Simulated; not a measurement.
Computed with DFT PBE, scalar-relativistic, plane waves, PAW. Settings: cutoff 420 eV, Γ-centred meshes spaced at most about 0.3 Å⁻¹, and about 0.25 Å⁻¹ or finer for metals (2π included), Gaussian smearing. No spin polarisation.

These are static total energies at zero pressure.

**Question.** Which of these relaxed structures of Ti₃W₂ is the lowest in energy?
A.

Space group I4/mmm (No. 139). a = 3.149 Å, b = 3.149 Å, c = 16.863 Å, α = 90.00°, β = 90.00°, γ = 90.00°
```tsv
atom	site	symmetry	x	y	z
Ti	2a	4/mmm	0.0000	0.0000	0.0000
Ti	4e	4mm	0.5000	0.5000	0.1078
W	4e	4mm	0.0000	0.0000	0.2044
```

B.

Space group R-3m:H (No. 166). a = 4.545 Å, b = 4.545 Å, c = 13.692 Å, α = 90.00°, β = 90.00°, γ = 120.00°
```json
{"atom": "Ti", "site": "6c", "symmetry": "3m", "x": "0.6667", "y": "0.3333", "z": "0.9364"}
{"atom": "Ti", "site": "3a", "symmetry": "-3m", "x": "0.0000", "y": "0.0000", "z": "0.0000"}
{"atom": "W", "site": "6c", "symmetry": "3m", "x": "0.3333", "y": "0.6667", "z": "0.8649"}
```

**Answer.** B. The other, A, lies 28 meV/atom higher. Counting all near atoms (those within 1.25 times the shortest distance at each site; a plus sign parts nearer from farther groups; a slash parts the counts of unlike sites): B has Ti 8+6, W 8+6; A has Ti 13/14, W 8+5. Both come from invented guesses.

For metals, differences of a few meV/atom aren't resolved. Spin–orbit coupling, which can matter for W, is left out. Cells relaxed within their symmetry can be saddle points. Some structure types and database cells were kept out of the candidates from the start, so a known form may be missing.
